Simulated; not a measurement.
# AgF: a single-point run

The task is a single-point run on AgF. The structure is shown as the input types it. The cell is built on a prototype (zincblende) and needn't be the phase found in nature.

Computed with an electronic-structure code (density functional or hybrid calculation with the settings of its input, plane waves (as first typed), unless a step's input says otherwise).

## (1) The starting structure

Symmetry: F-43m, No. 216, cubic system. Conventional cell: a = 5.348 Å, b = 5.348 Å, c = 5.348 Å, α = 90.00°, β = 90.00°, γ = 90.00°. Around Ag (site symmetry -43m) lie 4 F at 2.32 Å. F (site symmetry -43m) has 4 Ag at 2.32 Å as nearest neighbours.

Structure file:

```cif
data_structure
_symmetry_space_group_name_H-M 'P 1'
_symmetry_Int_Tables_number 1
_cell_length_a 3.7819
_cell_length_b 3.7819
_cell_length_c 3.7819
_cell_angle_alpha 60.000
_cell_angle_beta 60.000
_cell_angle_gamma 60.000
_cell_volume 38.25
loop_
_atom_site_label
_atom_site_type_symbol
_atom_site_fract_x
_atom_site_fract_y
_atom_site_fract_z
_atom_site_occupancy
Ag1 Ag 0.00000 0.00000 0.00000 1
F1 F 0.25000 0.25000 0.25000 1
```

## (2) The calculation

File input.yaml:

```yaml
crystal:
  lattice:
    - [0.0, 2.6741814736, 2.6741814736]
    - [2.6741814736, 0.0, 2.6741814736]
    - [2.6741814736, 2.6741814736, 0.0]
  atoms:
    - { symbol: Ag, position: [0.0, 0.0, 0.0] }
    - { symbol: F, position: [0.25, 0.25, 0.25] }
kpoints:
  mp_grid: { grid: [6, 6, 6] }
hamiltonian:
  xc: r2scan
scf:
  occupations: { method: fermi_dirac, width: 0.02 }
  n_extra_bands: 4
  convergence: { dr2_threshold: 0.01 }
  max_iter: 58
output:
  forces: true
  stress: true
  eigenvalues: true
```

Run with:

```console
> dft run input.yaml --threads 4 --pin off --max-ram 3686MiB --backend cpu --events-out ev --progress --plain --runs-dir out
```

What happens when this is run?

The run converged and reported no error, with warnings (force scf threshold loose, stress scf threshold loose). Its log warns: «scf.convergence.dr2_threshold = 1e-2 eV is looser than this run's default, which is 1e-7 eV or tighter. The error in the forces grows as the threshold's square root ...»

The threshold asked is loose, but the program put off the close and ended at dr2 = 8.1e-7, so little accuracy was lost here.

The test: delete scf.convergence.dr2_threshold (the default then holds).

Two timed runs behind this (inputs of 2 atoms) took 1.9 s of wall time each, on 4 threads of Arm Neoverse N1. Of these: r2SCAN single point, 1.9 s. The hosts were shared, and the program was a development build.
